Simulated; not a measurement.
## Calculated electric field gradients for Fe2Cu2Ge4O13

The cell is a Materials Project structure (computed, not necessarily an observed phase), its atoms then relaxed with PBE in this cell.

```
Fe Cu Ge O
1.0
     4.96754    0.00000    0.00000
     0.00000    8.70946    0.00000
    -1.30064    0.00000   12.12889
Fe Cu Ge O
4 4 8 26
Direct
  0.95570 0.06155 0.62271
  0.04430 0.56155 0.37729
  0.04430 0.93845 0.37729
  0.95570 0.43845 0.62271
  0.96040 0.99767 0.87501
  0.03960 0.49767 0.12499
  0.03960 0.00233 0.12499
  0.96040 0.50233 0.87501
  0.60658 0.75000 0.50799
  0.39342 0.25000 0.49201
  0.39551 0.75000 0.99433
  0.60449 0.25000 0.00567
  0.32842 0.75000 0.74476
  0.67158 0.25000 0.25524
  0.48029 0.75000 0.24062
  0.51971 0.25000 0.75938
  0.79840 0.41971 0.00274
  0.20160 0.91971 0.99726
  0.20160 0.58029 0.99726
  0.79840 0.08029 0.00274
  0.27601 0.75000 0.43392
  0.72399 0.25000 0.56608
  0.87253 0.42091 0.25896
  0.12747 0.92091 0.74104
  0.12747 0.57909 0.74104
  0.87253 0.07909 0.25896
  0.20814 0.42587 0.49563
  0.79186 0.92587 0.50437
  0.79186 0.57413 0.50437
  0.20814 0.07413 0.49563
  0.55381 0.75000 0.87094
  0.44619 0.25000 0.12906
  0.22451 0.25000 0.66357
  0.77549 0.75000 0.33643
  0.43549 0.25000 0.34926
  0.56451 0.75000 0.65074
  0.36625 0.25000 0.88660
  0.63375 0.75000 0.11340
  0.72920 0.08459 0.75268
  0.27080 0.58459 0.24732
  0.27080 0.91541 0.24732
  0.72920 0.41541 0.75268
```

Atoms are numbered from 1 in the order listed; like atoms form one site, named after its first atom.

Computed with an electronic-structure code: DFT, PBE+U (U = 4.0 eV on Fe d, U = 5.0 eV on Cu d), plane waves and PAW, scalar-relativistic, collinear spin, 420 eV cutoff, Γ-centred 7×4×3 k-points, Fermi–Dirac smearing 0.05 eV. Start moments as typed (μB): 5 5 -5 -5 -1 -1 1 1 0 0 0 0 0 0 0 0 0 0 0 0 0 0 0 0 0 0 0 0 0 0 0 0 0 0 0 0 0 0 0 0 0 0 by atom. The program fits them to the shells of the files, so those used differ somewhat.

V_zz is the principal component of the electric field gradient with the largest magnitude, η = (V_xx − V_yy)/V_zz and C_Q = eQV_zz/h. Directions are in the Cartesian axes of the cell vectors above, for the atom listed; none is given where the gradient is under 0.02 or η is above 0.95.

**Question.** Give the quadrupolar parameters of the distinct sites.

**Answer.** 

| site | first atom | first shell | V_zz (10²¹ V/m²) | η | direction of V_zz (x, y, z) |
| --- | --- | --- | --- | --- | --- |
| Fe | 1 | 6 O at 1.97–2.14 Å | -3.71 | 0.59 | -0.11 0.15 0.98 |
| Cu | 5 | 4 O at 1.93–2.02 Å; also 2 O at 2.95–2.98 Å | -12.71 | 0.28 | 0.62 0.78 0.00 |
| Ge9 | 9 | 4 O at 1.78–1.79 Å; also 1 O at 2.34 Å | 4.93 | 0.07 | -0.39 0.00 0.92 |
| Ge11 | 11 | 4 O at 1.77 Å | 3.28 | 0.69 | 1.00 0.00 0.02 |
| Ge13 | 13 | 4 O at 1.73–1.80 Å | 3.78 | 0.27 | 0.53 0.00 0.85 |
| Ge15 | 15 | 4 O at 1.78–1.80 Å; also 1 O at 2.66 Å | 4.74 | 0.60 | -0.19 0.00 0.98 |
| O17 | 17 | 1 Ge at 1.77 Å, 2 Cu at 1.93–1.96 Å | -10.29 | 0.54 | 0.80 -0.59 -0.05 |
| O21 | 21 | 1 Ge at 1.79 Å, 2 Fe at 2.08 Å; also 1 Ge at 2.66 Å | 9.30 | 0.86 | 0.88 0.00 0.48 |
| O23 | 23 | 1 Ge at 1.79 Å, 1 Fe at 2.01 Å, 1 Cu at 2.02 Å | -10.37 | 0.75 | 0.83 -0.52 0.19 |
| O27 | 27 | 1 Ge at 1.79 Å, 2 Fe at 1.97–2.10 Å | 8.21 | 0.74 | -0.54 0.84 -0.07 |
| O31 | 31 | 2 Ge at 1.77–1.80 Å, angle 116°; also 2 Cu at 2.95 Å | -10.88 | 0.81 | 0.00 1.00 0.00 |
| O33 | 33 | 1 Ge at 1.78 Å, 2 Fe at 2.14 Å; also 1 Ge at 2.34 Å | 8.43 | 0.45 | 0.81 0.00 0.59 |
| O35 | 35 | 2 Ge at 1.73–1.78 Å, angle 144° | 13.10 | 0.40 | -0.57 0.00 0.82 |
| O37 | 37 | 2 Ge at 1.77–1.80 Å, angle 114°; also 2 Cu at 2.98 Å | -10.59 | 0.81 | 0.00 1.00 0.00 |
| O39 | 39 | 1 Ge at 1.78 Å, 1 Cu at 1.94 Å, 1 Fe at 2.05 Å | -8.87 | 0.89 | 0.72 0.69 0.06 |

At O27 and O33 V_zz points along its shortest bond, to Ge (within 6°) in each case. At O17 V_zz stands upright on the plane through its three neighbours (within 6°). At O35 V_zz runs parallel to the line that joins its two neighbours (within 5°).

The largest force is 0.4 eV/Å, so the atoms aren't at the calculated equilibrium and relaxing them would move these values. With these PAW files V_zz is typically within 2 to 3 % of all-electron values, but misses above 10 % occur on Fe. The magnetic order is the one that the run reached from its start moments, not necessarily the measured one.

Time and hardware: the run behind this (42 atoms in its input) needed 4.1 min on 4 threads of AMD EPYC 9R45 (Zen 5), with a peak memory of 7.8 GiB. The command was `dft run input.yaml --threads 4 --pin off --max-ram 10240MiB --backend cpu --events-out ev --progress --plain --runs-dir out`. The host was shared, so the time is rough. The program was a development build.
